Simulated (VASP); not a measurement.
KBH4:

```
CELL_PARAMETERS angstrom
4.68360 0.00000 0.00000
0.00000 4.68360 0.00000
0.00000 0.00000 6.57070
ATOMIC_POSITIONS crystal
K 0.00000 0.00000 0.00000
K 0.50000 0.50000 0.50000
B 0.00000 0.00000 0.50000
B 0.50000 0.50000 0.00000
H 0.50000 0.28574 0.89223
H 0.21426 0.00000 0.39223
H 0.50000 0.71426 0.89223
H 0.78574 0.00000 0.39223
H 0.00000 0.21426 0.60777
H 0.71426 0.50000 0.10777
H 0.00000 0.78574 0.60777
H 0.28574 0.50000 0.10777
```

The cell comes from a database or a generator and needn't be the stable form of this composition.

Base run:

```yaml
Program: VASP 6.6.1
Functional: PBE
Potentials_or_basis: VASP PAW PBE potentials, release 64 (K_sv, B, H)
Cutoff: 520 eV
k_mesh: 6 × 6 × 4
Occupations: fermi-dirac, width 0.02 eV
Spin: no spin polarisation
```

Its results: band gap on the k mesh 6.10 eV, indirect (least direct gap 6.13 eV); pressure 0.6 GPa; largest force 0.013 eV/Å.

Question: The run is repeated on the same cell with these changes: functional from PBE to revPBE. What comes out?

Answer: Band gap on the k mesh 6.35 eV, indirect (least direct gap 6.37 eV); pressure 1.9 GPa; largest force 0.009 eV/Å.

revPBE binds less tightly than PBE, so the same cell stands under more pressure.

Caveats: the PAW data sets were made with another functional, which shifts forces and pressure a little (some runs).

A k mesh can miss the band edges.

Run times: two timed runs behind this (inputs of 12 atoms) needed 2.4 min of wall time each, on one MPI rank of Intel Xeon Platinum 8559C (Emerald Rapids). Launch command: `mpirun -np 1 vasp_std > vasp.out`. The hosts were shared with other jobs, which can slow a run.
